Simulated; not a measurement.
**SrGaBH: reading a single point**

```xyz
4
Lattice="2.0107 3.4826 0.0000 -2.0107 3.4826 0.0000 0.0000 0.0000 4.8033" Properties=species:S:1:pos:R:3 pbc="T T T"
Sr    0.0000    0.0000    0.0000
Ga    0.0002    4.6433    2.6389
H     0.0002    4.6433    4.3379
B    -0.0002    2.3218    2.1346
```

Single point with r2SCAN, no spin polarisation. Cutoff 500 eV, PAW datasets, 10×10×7 Γ-centred k mesh, fermi-dirac filling (width 0.1185 eV).

(1) Which atom feels the largest force, and which way?

(2) What does the stress say?

(3) How is the charge shared?

(4) Metal or insulator?

(5) What is the formation energy?

(6) What do density and ELF say about some of the short contacts?

Origin: a known structure type with other elements, at an estimated volume, so it need not be a known compound. Caveats: many states at the Fermi level without spin polarisation, so a magnetic state may lie lower; atoms or cell far from equilibrium.

Results:

(1) The largest is on Ga2: 1.57 eV/Å, components (0.00, 0.00, -1.57). It makes 180° with the line to a nearest neighbour, H3 at 1.70 Å, pointing away from it.

(2) The pressure is -5.1 GPa (compression positive), so with the atoms held at these fractions the cell would first shrink; the forces are large, so a full relaxation may end otherwise. The principal stresses -5.7, -5.7, -3.8 GPa differ, so its shape would change too.

(3) Bader charges in e: Sr +1.40, Ga +0.29, B -1.10, H -0.59. In the mean Sr gives up most and B takes most.

(4) It is a metal, with about 3 states/eV a cell as the mean within 0.25 eV of the Fermi level, mostly B p (64 %) and Ga p (12 %).

(5) 0.04 eV an atom against the elements' usual phases (free molecules for gases, crystals otherwise, with no correction for O₂ or N₂), too near zero to call. Relaxing would lower it.

(6) Ga–H at 1.70 Å: least valence density 0.58 e/Å³ and ELF 0.43 there. Sr–H at 2.37 Å: least valence density 0.18 e/Å³ and ELF 0.12 there. B–Ga at 2.38 Å: least valence density 0.39 e/Å³ and ELF 0.66 there. These are pseudo-fields; inside the PAW spheres they differ from the all-electron ones.

Cost: the run behind this (4 atoms in its input) took 79 s of wall time on one thread (processor not recorded). The program was a development build.
